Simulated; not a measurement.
Space group P-3m1 (No. 164). a = 3.357 Å, b = 3.357 Å, c = 12.757 Å, α = 90.00°, β = 90.00°, γ = 120.00°
| atom | site | symmetry | x | y | z |
| --- | --- | --- | --- | --- | --- |
| Cd | 1a | -3m. | 0.0000 | 0.0000 | 0.0000 |
| Cd | 2d | 3m. | 0.3333 | 0.6667 | 0.2198 |
| Cd | 2d | 3m. | 0.6667 | 0.3333 | 0.4071 |
| O | 2d | 3m. | 0.3333 | 0.6667 | 0.8910 |

Equation of state of this Cd5O2 structure (not necessarily the ground state), with shape and atoms relaxed at each volume where symmetry leaves them free. It has no gap at any of these volumes. Level of theory: DFT PBE, scalar-relativistic, plane waves, PAW.

Settings: cutoff 420 eV, Γ-centred mesh 12×12×4 on the computed 7-atom cell, Gaussian smearing of 0.10 eV; no spin polarisation.

```tsv
V (Å³/atom)	E − E(largest V) (meV/atom)	P (GPa)
15.656	38.62	11.72
16.189	6.04	7.93
16.723	-15.01	4.78
17.257	-26.44	2.16
17.791	-29.93	0.00
18.324	-26.84	-1.79
18.858	-18.30	-3.28
19.570	0.00	-4.80
```

Task: Fit a third-order Birch–Murnaghan equation, E = E0 + (9V0B0/16)·[(x − 1)³B0' + (x − 1)²(6 − 4x)] with x = (V0/V)^(2/3), to E(V).

Result: V0 = 17.79 Å³/atom, B0 = 66 GPa, B0' = 5.2.

The cell was found from a proposed guess, not taken from experiment.

Run times: of two of the runs behind this (PBE cell relaxation; inputs of 7 atoms), the shorter took 34 s of wall time and the longer 72 s, on one thread of Intel Xeon 6975P-C (Granite Rapids). Launch command: `dft run input.yaml --threads 1 --pin off --max-ram 2560MiB --backend cpu --events-out ev --progress --plain --runs-dir out`. The hosts were shared with other jobs. The program was a development build.
